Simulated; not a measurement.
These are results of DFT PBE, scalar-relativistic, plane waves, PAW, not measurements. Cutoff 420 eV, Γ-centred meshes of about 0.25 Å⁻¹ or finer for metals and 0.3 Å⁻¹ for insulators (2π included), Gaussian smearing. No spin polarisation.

A search over trial structures of Hf₄N gave this relaxed cell.

```cif
data_structure
_symmetry_space_group_name_H-M 'P 1'
_symmetry_Int_Tables_number 1
_cell_length_a 6.4887
_cell_length_b 6.4887
_cell_length_c 5.1590
_cell_angle_alpha 90.000
_cell_angle_beta 90.000
_cell_angle_gamma 120.739
_cell_volume 186.70
loop_
_atom_site_label
_atom_site_type_symbol
_atom_site_fract_x
_atom_site_fract_y
_atom_site_fract_z
_atom_site_occupancy
Hf1 Hf 0.83385 0.16615 0.76093 1
Hf2 Hf 0.16615 0.83385 0.23907 1
Hf3 Hf 0.33385 0.66615 0.73907 1
Hf4 Hf 0.66615 0.33385 0.26093 1
Hf5 Hf 0.67353 0.82647 0.25000 1
Hf6 Hf 0.17353 0.32647 0.25000 1
Hf7 Hf 0.82647 0.67353 0.75000 1
Hf8 Hf 0.32647 0.17353 0.75000 1
N1 N 0.00000 0.00000 0.00000 1
N2 N 0.50000 0.50000 0.50000 1
```

Question: Is this structure dynamically stable?

Answer: As far as tested, yes. The phonons at Γ show no imaginary mode. (Phonon run: 6×6×6 k mesh, Gaussian smearing of 0.10 eV.) After random moves of the atoms it relaxes back. Other q points weren't tested. The optical modes at Γ run from 69 to 539 cm⁻¹. Hf on a site of symmetry m has 1 N at 2.24 Å and 12 Hf at 3.16–3.32 Å; Hf on a site of symmetry 2 is surrounded by 2 N at 2.23 Å and 12 Hf at 3.10–3.32 Å; N is surrounded by 6 Hf at 2.23–2.24 Å.

Spin–orbit coupling, which can matter for Hf, is left out. Phonons of metals hang on the k mesh and the smearing.

Wall times, where recorded: PBE cell relaxation (10 atoms), 2.1 min on one thread; PBE phonon run, 24 min on 3 threads. They ran on AMD EPYC 9R45 (Zen 5). Launch command of the longer: `dft run input.yaml --threads 3 --pin off --max-ram 7680MiB --backend cpu --events-out ev --progress --plain --runs-dir out`. Each time covers all that its run computed. The hosts were shared, and the program was a development build.
